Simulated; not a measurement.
## Te2W under strain — electric field gradients

The cell is a structure deposited in the COD, relaxed with PBE at fixed cell and then changed (z stretched by 2 %, ions relaxed).

```cif
data_structure
_symmetry_space_group_name_H-M 'P 1'
_symmetry_Int_Tables_number 1
_cell_length_a 3.4960
_cell_length_b 6.2820
_cell_length_c 14.3514
_cell_angle_alpha 90.000
_cell_angle_beta 90.000
_cell_angle_gamma 90.000
_cell_volume 315.18
loop_
_atom_site_label
_atom_site_type_symbol
_atom_site_fract_x
_atom_site_fract_y
_atom_site_fract_z
_atom_site_occupancy
Te1 Te 0.50000 0.69808 0.90530 1
Te2 Te 0.00000 0.30192 0.40530 1
Te3 Te 0.00000 0.65072 0.65361 1
Te4 Te 0.50000 0.34928 0.15361 1
Te5 Te 0.50000 0.15606 0.60934 1
Te6 Te 0.00000 0.84394 0.10934 1
Te7 Te 0.00000 0.19163 0.86118 1
Te8 Te 0.50000 0.80837 0.36118 1
W9 W 0.00000 0.44874 0.01496 1
W10 W 0.50000 0.55126 0.51496 1
W11 W 0.50000 0.09328 0.99981 1
W12 W 0.00000 0.90672 0.49981 1
```

Sites (sets of like atoms) are named by element and the number of their first atom in this list.

Method: Kohn–Sham DFT, PBE, plane waves and PAW, scalar-relativistic, 420 eV cutoff, Γ-centred 12×7×3 k-points, Fermi–Dirac smearing 0.05 eV.

V_zz is the principal component of the electric field gradient with the largest magnitude, η = (V_xx − V_yy)/V_zz and C_Q = eQV_zz/h.

(1) Give the quadrupolar parameters of the distinct sites.

Results:

(1) 

```json
{"site": "Te1", "atoms (order as listed)": "1, 2", "first shell": "3 W at 2.83 Å", "V_zz (10²¹ V/m²)": "-23.1", "η": "0.91", "C_Q (MHz)": "–"}
{"site": "Te3", "atoms (order as listed)": "3, 4", "first shell": "3 W at 2.72–2.73 Å", "V_zz (10²¹ V/m²)": "-11.58", "η": "0.99", "C_Q (MHz)": "–"}
{"site": "Te5", "atoms (order as listed)": "5, 6", "first shell": "3 W at 2.82–2.83 Å", "V_zz (10²¹ V/m²)": "-23.3", "η": "0.90", "C_Q (MHz)": "–"}
{"site": "Te7", "atoms (order as listed)": "7, 8", "first shell": "3 W at 2.72–2.73 Å", "V_zz (10²¹ V/m²)": "11.70", "η": "0.91", "C_Q (MHz)": "–"}
{"site": "W9", "atoms (order as listed)": "9, 10", "first shell": "6 Te at 2.72–2.83 Å, 2 W at 2.84 Å", "V_zz (10²¹ V/m²)": "-16.72", "η": "0.77", "C_Q (MHz)": "–"}
{"site": "W11", "atoms (order as listed)": "11, 12", "first shell": "6 Te at 2.72–2.83 Å, 2 W at 2.84 Å", "V_zz (10²¹ V/m²)": "-16.91", "η": "0.78", "C_Q (MHz)": "–"}
```

Te, W have no stable isotope with a ground-state quadrupole moment in the table, so no C_Q is given.

With no gap above 0.1 eV, as in a metal, the gradients converge slowly in k; expect changes of a tenth or more on a denser mesh. Without spin–orbit coupling the gradients at and beside Te and W can be off by some per cent, at some sites by more. Where η is near 1 the sign of V_zz means little.

Timing: the run behind this (12 atoms in its input) took 2.2 min on 4 threads of Intel Xeon Platinum 8375C (Ice Lake), with a peak memory of 2.2 GiB. Command: `dft run input.yaml --threads 4 --pin off --max-ram 8192MiB --backend cpu --events-out ev --progress --plain --runs-dir out`. The host was shared, and the program was a development build.
